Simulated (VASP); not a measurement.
# GaAs: band gap with a hybrid functional, by functional

GaAs, F-43m (no. 216), 2 atoms in the cell.

| Functional | Gap, path and mesh (eV) | Direct gap, path and mesh (eV) | Gap on the mesh (eV) | Direct gap at Γ (eV) | Time (s) |
|---|---|---|---|---|---|
| sX-LDA | 1.16 | 1.16 | 1.16 | 1.16 | 1898 |
| HF with PBE correlation | 7.00 | 7.54 | 7.00 | 7.54 | 1990 |
| MS2h | 1.46 | 1.46 | 1.46 | 1.46 | 1801 |

## Input of the first row

INCAR.step1:
```
  PREC = Accurate
  ENCUT = 450
  EDIFF = 1E-5
  ISMEAR = 0
  SIGMA = 0.02
  LREAL = F
  LASPH = T
  GGA_COMPAT = F
  ALGO = Normal
  NELM = 150
  ISIF = 2
  LWAVE = T
  LCHARG = F
  GGA = PE
  NBANDS = 16
  KPAR = 4
```

INCAR.step2, as INCAR.step1 but for:
```
- EDIFF = 1E-5
- LWAVE = T
- GGA = PE
+ EDIFF = 1E-6
+ LWAVE = F
+ ISTART = 1
+ GGA = CA
+ LHFCALC = T
+ LTHOMAS = T
+ HFSCREEN = 1.8
+ ALDAC = 1.0
+ AGGAC = 1.0
+ PRECFOCK = Fast
```

KPOINTS:
```
k-points
0
Gamma
  6 6 6
```

KPOINTS_OPT:
```
path GXWKGLUWLK,UX
6
line-mode
reciprocal
 0.0000000000  0.0000000000  0.0000000000  G
 0.5000000000  0.0000000000  0.5000000000  X

 0.5000000000  0.0000000000  0.5000000000  X
 0.5000000000  0.2500000000  0.7500000000  W

 0.5000000000  0.2500000000  0.7500000000  W
 0.3750000000  0.3750000000  0.7500000000  K

 0.3750000000  0.3750000000  0.7500000000  K
 0.0000000000  0.0000000000  0.0000000000  G

 0.0000000000  0.0000000000  0.0000000000  G
 0.5000000000  0.5000000000  0.5000000000  L

 0.5000000000  0.5000000000  0.5000000000  L
 0.6250000000  0.2500000000  0.6250000000  U

 0.6250000000  0.2500000000  0.6250000000  U
 0.5000000000  0.2500000000  0.7500000000  W

 0.5000000000  0.2500000000  0.7500000000  W
 0.5000000000  0.5000000000  0.5000000000  L

 0.5000000000  0.5000000000  0.5000000000  L
 0.3750000000  0.3750000000  0.7500000000  K

 0.6250000000  0.2500000000  0.6250000000  U
 0.5000000000  0.0000000000  0.5000000000  X
```

POSCAR:
```
GaAs
1.0
    0.0000000000      2.8268500000      2.8268500000
    2.8268500000      0.0000000000      2.8268500000
    2.8268500000      2.8268500000      0.0000000000
As Ga
1 1
Direct
    0.7500000000      0.7500000000      0.7500000000
    0.0000000000      0.0000000000      0.0000000000
```

Commands (each step's output is kept before the next begins):
```
cat potpaw_PBE.64/As/POTCAR potpaw_PBE.64/Ga_d/POTCAR > POTCAR
cp INCAR.step1 INCAR
mpirun -np 4 vasp_std > vasp.out
cp INCAR.step2 INCAR
mpirun -np 4 vasp_std > vasp.out
```

Changes of the last row against the first:
```
(step 2)
- GGA = CA
- LTHOMAS = True
- HFSCREEN = 1.8
- ALDAC = 1.0
- AGGAC = 1.0
+ METAGGA = MS2
+ AEXX = 0.09
+ HFRCUT = -1
+ LMIXTAU = True
```

VASP 6.6.1 took 1898 s on 4 cores (AMD EPYC 7R43 (Zen 3)), a shared host.
